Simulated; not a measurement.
# Computed properties of SrHfN2 (ordering on rocksalt)

All numbers come from a PAW code. All values are calculated for a non-magnetic cell, which may be hypothetical.

Structure: SrHfN2 as one 8-atom ordering (I4_1/amd) on the rocksalt lattice, at its r2SCAN minimum. The symmetry is I4_1/amd (No. 141, tetragonal); conventional cell a = 4.866 Å, c = 9.790 Å, 14.49 Å³ an atom. Around Sr lie 6 N at 2.45–2.74 Å; around N lie 3 Hf at 2.16–2.45 Å and 3 Sr at 2.45–2.74 Å; around Hf lie 6 N at 2.16–2.45 Å.

```yaml
crystal:
  lattice:
    - [-2.43303, 2.43303, 4.89475]
    - [2.43303, -2.43303, 4.89475]
    - [2.43303, 2.43303, -4.89475]
  atoms:
    - { symbol: Sr, position: [0.75000, 0.25000, 0.50000] }
    - { symbol: N, position: [0.47017, 0.97017, 0.50000] }
    - { symbol: Sr, position: [0.00000, 0.00000, 0.00000] }
    - { symbol: N, position: [0.72017, 0.72017, 0.00000] }
    - { symbol: Hf, position: [0.25000, 0.75000, 0.50000] }
    - { symbol: N, position: [0.02983, 0.52983, 0.50000] }
    - { symbol: Hf, position: [0.50000, 0.50000, 0.00000] }
    - { symbol: N, position: [0.27983, 0.27983, 0.00000] }
```

Relaxed lattice by functional, symmetry kept:
```json
{"functional": "PBE", "k mesh": "6×6×6", "a (Å)": "4.884", "c (Å)": "9.839", "volume (Å³/atom)": "14.67"}
{"functional": "r2SCAN", "k mesh": "6×6×6", "a (Å)": "4.866", "c (Å)": "9.790", "volume (Å³/atom)": "14.49"}
```

Band edges at fixed r2SCAN geometry:
```csv
level,k mesh,gap (eV),kind,edges,least direct gap (eV)
PBE,8×8×8,none (overlap 0.03),–,–,–
PBE+SOC,8×8×8,none (overlap 0.02),–,–,–
r2SCAN,8×8×8,0.32,indirect,Γ–X (0.20) → Γ,0.37
```
All runs use a smearing of 0.02 eV.
Wave cutoffs: 420 eV, 500 eV (r2SCAN).
Points off the special ones are mesh points or PBE's searched band edges, reused at the other levels.

The r2SCAN gap is indirect, 0.32 eV (Γ–X (0.20 of the way from Γ) to Γ), below the direct gap of 0.37 eV at Γ. With PBE+SOC the bands overlap by 0.02 eV (counted from 1, band 92 peaks at Γ–X (0.20 of the way from Γ) and band 93 bottoms out at Γ): no gap.

The levels disagree on the kind of gap: indirect with r2SCAN; no gap with PBE, PBE+SOC.

Only the levels marked +SOC include spin-orbit coupling.

Gaps or overlaps of about a tenth of an eV are at the limit of these meshes: between the points read a gap can be smaller or closed.
